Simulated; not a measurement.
Computed with DFT PBE, scalar-relativistic, plane waves, PAW. Settings: cutoff 420 eV, Γ-centred meshes spaced at most about 0.3 Å⁻¹, and about 0.25 Å⁻¹ or finer for metals (2π included), Gaussian smearing. Spin is collinear.

Temperature and zero-point effects are left out.

Question: Order these relaxed structures of Gd2ZrN3 by energy, lowest first, with the energy over the lowest of them.
A.
(parallel moments up to 6.8 μB)
```
CELL_PARAMETERS angstrom
-1.71446 1.71446 7.25299
1.71446 -1.71446 7.25299
1.71446 1.71446 -7.25299
ATOMIC_POSITIONS crystal
Zr 0.00000 0.00000 0.00000
Gd 0.33629 0.33629 0.00000
Gd 0.66371 0.66371 0.00000
N 0.15667 0.15667 0.00000
N 0.84333 0.84333 0.00000
N 0.50000 0.50000 0.00000
```

B.
(parallel moments up to 6.8 μB)
```
CELL_PARAMETERS angstrom
-1.69773 2.41920 5.15962
1.69773 -2.41920 5.15962
1.69773 2.41920 -5.15962
ATOMIC_POSITIONS crystal
Zr 0.00000 0.00000 0.00000
Gd 0.66655 0.66655 0.00000
Gd 0.33345 0.33345 0.00000
N 0.50000 0.00000 0.50000
N 0.84832 0.34832 0.50000
N 0.15168 0.65168 0.50000
```

C.
(opposed moments near 6.8 μB)
```
CELL_PARAMETERS angstrom
3.40129 0.00000 0.00000
-1.70064 2.94560 0.00000
0.00000 0.00000 8.45658
ATOMIC_POSITIONS crystal
Zr 0.33333 0.66667 0.00000
Gd 0.00000 0.00000 0.67071
Gd 0.66667 0.33333 0.32929
N 0.66667 0.33333 0.85313
N 0.00000 0.00000 0.14686
N 0.33333 0.66667 0.50000
```

Answer: C (0 meV/atom), B (13 meV/atom), A (42 meV/atom). Forms: C P-3m1; B Immm; A I4/mmm. Counting N atoms around Gd and Zr (those within 1.25 times the shortest such distance or 1.15 times the sum of covalent radii): C has Gd 6, Zr 6; B has Gd 6, Zr 6; A has Gd 6, Zr 6. All come from invented guesses.

The k mesh leaves some 4 meV/atom of noise in the energy of each metallic cell. The 4f shell of Gd is treated without a Hubbard U, which places its levels poorly. Another magnetic order may lie lower. Cells relaxed within their symmetry can be saddle points. Some types were kept out of the candidates beforehand, so the set may lack a known form.
